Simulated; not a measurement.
Structure search: one ZnS candidate

All numbers below come from DFT PBE+D3(BJ), scalar-relativistic, plane waves, PAW. Cutoff 420 eV, Gaussian smearing, Γ-centred meshes. Cell and atoms relax first on a coarse mesh and then on a converged one. In between, the cell is made exact in the group found at 0.06 Å. The steps can't lower the symmetry of their start. No spin polarisation.

A trial structure of ZnS was built thus: sheets of the CuAs type stacked in turn (P6_3/mmc, No. 194) (elements of the layers in order: ZnS (CuAs type), ZnS (CuAs type)). A sheet's type names the database crystal that the layer was cut from.

```yaml
crystal:
  lattice:
    - [3.76054, 0.00000, 0.00000]
    - [-1.88027, 3.25672, 0.00000]
    - [0.00000, 0.00000, 7.56000]
  atoms:
    - { symbol: Zn, position: [0.00000, 0.00000, 0.75000] }
    - { symbol: Zn, position: [0.00000, 0.00000, 0.25000] }
    - { symbol: S, position: [0.66667, 0.33333, 0.75000] }
    - { symbol: S, position: [0.33333, 0.66667, 0.25000] }
```

Energies over the elements count from the elements' standard structures at the same level, with no fitted energy shifts.

Task: Describe the relaxed structure.

Result: The symmetry stays P6_3/mmc (No. 194). The volume per atom shrinks by 4.3 %, from 23.1 to 22.2 Å³. The shortest distance goes from 2.17 Å (Zn–S) to 2.23 Å (Zn–S). The ratio c/a of the conventional cell changes by a factor of 0.89. The energy falls by about 0.04 eV/atom (the start's value is from the coarse mesh). Conventional cell: a = 3.859 Å, c = 6.869 Å. Around Zn lie 3 S at 2.23 Å; around S lie 3 Zn at 2.23 Å.

```xyz
4
Lattice="3.8594 0.0000 0.0000 -1.9297 3.3424 0.0000 0.0000 0.0000 6.8690" Properties=species:S:1:pos:R:3 pbc="T T T"
Zn    0.0000    0.0000    5.1518
Zn    0.0000    0.0000    1.7173
S     1.9297    1.1141    5.1518
S     0.0000    2.2282    1.7173
```

Task: Give its energy and gap.

Result:

* Energy over the elements: −0.527 eV/atom
* Gap on the 12×12×4 mesh of the 4-atom cell: 1.90 eV

Whether it is stable depends on the other phases of the system, which aren't compared here.

The last run used Gaussian smearing of 0.02 eV. Kohn–Sham gaps at this level usually fall short of measured ones. A structure relaxed within its symmetry needn't be a true minimum.

Wall time of the runs with 4 atoms in the input, where recorded: PBE+D3(BJ) single point, 1.6 s; PBE+D3(BJ) cell relaxation (3 runs), 3.9 to 20 s each. They ran on one thread of Intel Xeon at 2.7 GHz. Launch command: `dft run input.yaml --threads 1 --pin off --max-ram 2560MiB --backend cpu --events-out ev --progress --plain --runs-dir out`. This isn't a like-for-like benchmark. The hosts were shared, and the program was a development build.
